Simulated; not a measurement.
All numbers below come from DFT PBE, scalar-relativistic, plane waves, PAW. Settings: cutoff 420 eV, Γ-centred meshes spaced at most about 0.3 Å⁻¹, and about 0.25 Å⁻¹ or finer for metals (2π included), Gaussian smearing. No spin polarisation.

Energies over the elements count from the elements' standard structures at the same level (F₂ as a molecule), with no fitted energy shifts.

All energies are static (0 K, no zero-point motion). Only the structures computed here compete, so a lower one can exist. An odd number of electrons in the primitive cell allows no gap without spin; a larger cell or a magnetic state could open one.

A search for Si3F gave 7 distinct relaxed structures. Coordination counts Si atoms around F (those within 1.25 times the shortest such distance or 1.15 times the sum of covalent radii, 1.27 where that leaves under three; the shortest distance is added where it exceeds 1.18 times the sum of covalent radii). Cells relaxed within their symmetry can be saddle points.

**Question.** What is the best candidate for Si3F?

**Answer.** The one with the BiF3 (D0_3) type, space group Fm-3m (No. 225), reached from: LaH3 type (Fm-3m). It has a = 5.987 Å, 13.4 Å³/atom, no gap on the mesh. Si on a site of symmetry m-3m is surrounded by 8 Si at 2.59 Å and 6 F at 2.99 Å; Si on a site of symmetry -43m has 4 F at 2.59 Å, 4 Si at 2.59 Å and 6 Si at 2.99 Å; F has 8 Si at 2.59 Å and 6 Si at 2.99 Å (long against covalent radii, as for large ions). Its energy over the elements is −0.18 eV/atom. A negative formation energy is needed for stability but isn't enough: competing phases decide. An observed structure of this formula, if there is one, may be missing.

```xyz
4
Lattice="0.0000 2.9933 2.9933 2.9933 0.0000 2.9933 2.9933 2.9933 0.0000" Properties=species:S:1:pos:R:3 pbc="T T T"
Si    2.9933    2.9933    2.9933
Si    4.4899    4.4899    4.4899
Si    1.4966    1.4966    1.4966
F     0.0000    0.0000    0.0000
```

**Question.** How much higher is the P6_3/mcm structure with 14.0 Å³/atom and coordination F 6 from 2.5 Å (reached from: RuBr3 type (P6_3/mcm))?

**Answer.** 189 meV/atom. It has no gap on its mesh. It holds Si–Si bonds in all directions (shortest 2.54 Å).

**Question.** How much higher is the Pm-3m structure with 21.5 Å³/atom and coordination F 6 from 2.2 Å (reached from: anti-ReO3 type (Pm-3m))?

**Answer.** 1.03 eV/atom. It has the anti-ReO3 type. It has no gap on its mesh.
